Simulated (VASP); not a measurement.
YHg:

```xyz
2
Lattice="0.0000 3.1169 3.1169 3.1169 0.0000 3.1169 3.1169 3.1169 0.0000" Properties=species:S:1:pos:R:3 pbc="T T T"
Y     0.0000    0.0000    0.0000
Hg    3.1169    3.1169    3.1169
```

The cell was built by a generator and needn't be a form met in nature.

* Program: VASP 6.6.1
* Task: relaxation of cell and atoms
* Functional: PBE
* Potentials or basis: VASP PAW PBE potentials, release 64 (Y_sv, Hg)
* Cutoff: 600 eV
* k mesh: 7 × 7 × 7
* Occupations: methfessel-paxton, width 0.1 eV
* Spin: no spin polarisation

At the start: pressure -1.9 GPa; volume 30.28 Å³/atom.

Q: Where does the relaxation end?

A: Over 3 steps the energy falls by 7.2 meV/atom and the volume is 29.12 Å³/atom (-3.8 %); space group Fm-3m (No. 225, to 0.05 Å).

The path:
| step | energy change (eV) | largest force (eV/Å) | pressure (GPa) | volume (Å³) |
| --- | --- | --- | --- | --- |
| 1 | 0.0000 | 0.0000 | -1.92 | 60.56 |
| 2 | -0.0124 | 0.0000 | 0.74 | 57.44 |
| 3 | -0.0143 | 0.0000 | 0.00 | 58.24 |

Final structure:
```
CELL_PARAMETERS angstrom
0.00000 3.07660 3.07660
3.07660 0.00000 3.07660
3.07660 3.07660 0.00000
ATOMIC_POSITIONS crystal
Y 0.00000 0.00000 0.00000
Hg 0.50000 0.50000 0.50000
```

The PBE cell relaxation behind this (2 atoms in its input) took 74 s of wall time on one MPI rank of Intel Xeon Platinum 8488C (Sapphire Rapids). Launch command: `mpirun -np 1 vasp_std > vasp.out`. The host was shared, so the time is rough.
